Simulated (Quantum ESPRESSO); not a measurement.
## CuO: equation of state with PBE

Crystal: CuO.

```
Cu O
1.0
     3.42205    0.00000    0.00000
     0.00000    3.42205    0.00000
     0.00000    0.00000    4.26046
Cu O
2 2
Direct
  0.00000 0.50000 0.00000
  0.50000 0.00000 0.50000
  0.00000 0.00000 0.25000
  0.00000 0.00000 0.75000
```

Measurements of this composition are mostly on another form, of space group No. 15.

| Quantity | Value |
| --- | --- |
| Program | Quantum ESPRESSO 7.5 |
| Task | equation of state |
| Functional | PBE |
| Potentials or basis | SSSP 1.3 efficiency PBE |
| Cutoff | 748 eV |
| Density cutoff | 5987 eV |
| k mesh | 8 × 8 × 6 |
| Occupations | fermi-dirac, width 0.05 eV |
| Spin | no spin polarisation |
| Mixing beta | 0.5 |
| Most SCF iterations | 120 |
| SCF threshold | 8e-10 Ry |

```yaml
Equilibrium_volume: 12.20 Å³/atom
Bulk_modulus_at_fixed_shape_and_positions: 127 GPa
Pressure_derivative_of_the_bulk_modulus: 4.8
```

Energy against volume, from the lowest point:
| volume (Å³/atom) | energy (meV/atom) |
| --- | --- |
| 11.725 | 7.80 |
| 11.974 | 1.66 |
| 12.224 | 0.00 |
| 12.473 | 2.34 |
| 12.722 | 8.22 |
| 12.972 | 17.25 |
| 13.221 | 29.10 |

All runs of the series together: 5.7 min on 1 thread of Arm Neoverse V2, on a shared host.

Caveat: the cell was scaled at fixed shape and fractional positions, which overstates the stiffness of a crystal with free parameters, most of all of layers and chains; the run has no spin polarisation.
